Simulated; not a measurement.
**What DFT gives for PbS**

```
CELL_PARAMETERS angstrom
0.00000 2.98793 2.98793
2.98793 0.00000 2.98793
2.98793 2.98793 0.00000
ATOMIC_POSITIONS crystal
Pb 0.00000 0.00000 0.00000
S 0.50000 0.50000 0.50000
```

The numbers come from plane-wave PAW DFT: PBE, no spin polarisation, 420 eV, 7×7×7 Γ-centred k points, fermi-dirac occupations (width 0.1 eV). Nothing was relaxed.

(1) Is it stable against the elements?

(2) Describe some of the short contacts.

(3) What is the band gap?

(4) Is the cell too large or too small?

Origin: a known structure type with other elements, at an estimated volume, so it need not be a known compound. Caveats: no spin-orbit coupling, which can shift this gap by tenths of an eV; the mesh misses a band edge that the path finds.

## Answers

(1) -0.55 eV an atom against the elements' usual phases (free molecules for gases, crystals otherwise, with no correction for O₂ or N₂), so it is bound against them; other compounds may still compete. Relaxing would lower it.

(2) Pb–S at 2.99 Å: least valence density 0.21 e/Å³ and ELF 0.25 there. Both are smooth PAW fields, read partly inside the augmentation spheres.

(3) The gap is 0.44 eV, direct at the points sampled. A semilocal functional usually gives too small a gap.

(4) The pressure is 0.9 GPa (compression positive), so with the atoms held at these fractions the cell would first expand.

The run behind this (2 atoms in its input) took 9 s of wall time on one thread (processor not recorded). The program was a development build.
